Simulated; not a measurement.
Recipe of this trial structure of Si2Cl: random cell by space group and Wyckoff sites (P4/mmm, No. 123). Lengths were set from tabulated atomic sizes, so they are only a guess.

```
CELL_PARAMETERS angstrom
3.65598 0.00000 0.00000
0.00000 3.65598 0.00000
0.00000 0.00000 4.54149
ATOMIC_POSITIONS crystal
Si 0.50000 0.50000 0.50000
Si 0.50000 0.50000 0.00000
Cl 0.00000 0.00000 0.50000
```

Theory: DFT PBE, scalar-relativistic, plane waves, PAW. Cutoff 420 eV, Gaussian smearing, Γ-centred meshes. Cell and atoms relax first on a coarse mesh and then on a finer one. In between, the cell is made exact in the group found at 0.06 Å. In metals the finer mesh still leaves noise of several meV/atom or more. The steps can't lower the symmetry of their start. No spin polarisation.

A guess keeps its type if space group and coordination stay and the shape of the cell changes little (axis ratios within about 15 %, angles within 6°); the volume may change.

Question: Does it keep its structure type, or change into something else?

Answer: It keeps its type. The symmetry stays P4/mmm (No. 123). The volume per atom grows by 6.8 %, from 20.2 to 21.6 Å³. The shortest distance goes from 2.27 Å (Si–Si) to 2.51 Å (Si–Si). The ratio c/a of the conventional cell changes by a factor of 1.12. Counting neighbours within 15 % of an atom's shortest distance, the start has Cl 4, Si 2/6 and the end Cl 4, Si 2/6.

Energies over the elements count from the elements' standard structures at the same level (Cl₂ as a molecule), with no fitted energy shifts.

Question: At what energy does it end?

Answer: +0.65 eV/atom. A positive value: parting into the elements would lower its energy.

The last run used a 14×14×10 mesh (in the run's order of axes) for its 3-atom cell and Gaussian smearing of 0.10 eV. An odd number of electrons in the primitive cell allows no gap without spin; a larger cell or a magnetic state could open one. The cell is a metal run without spin; a magnetic state may lie lower. A structure relaxed within its symmetry needn't be a true minimum. Another cell of Si2Cl relaxed alike, in I4/mmm, lies 0.58 eV/atom lower, so this cell isn't the stable form at this level.

In counts of neighbours, a slash parts the counts of unlike sites.

Wall time of the runs with 3 atoms in the input, where recorded: PBE single point, 6.5 s; PBE cell relaxation (3 runs), 43 s to 5.5 min each. They ran on one thread of Intel Xeon at 2.5 GHz (Skylake/Cascade Lake). Launch command: `dft run input.yaml --threads 1 --pin off --max-ram 2560MiB --backend cpu --events-out ev --progress --plain --runs-dir out`. Each time covers all that its run computed. The hosts were shared, and the program was a development build.
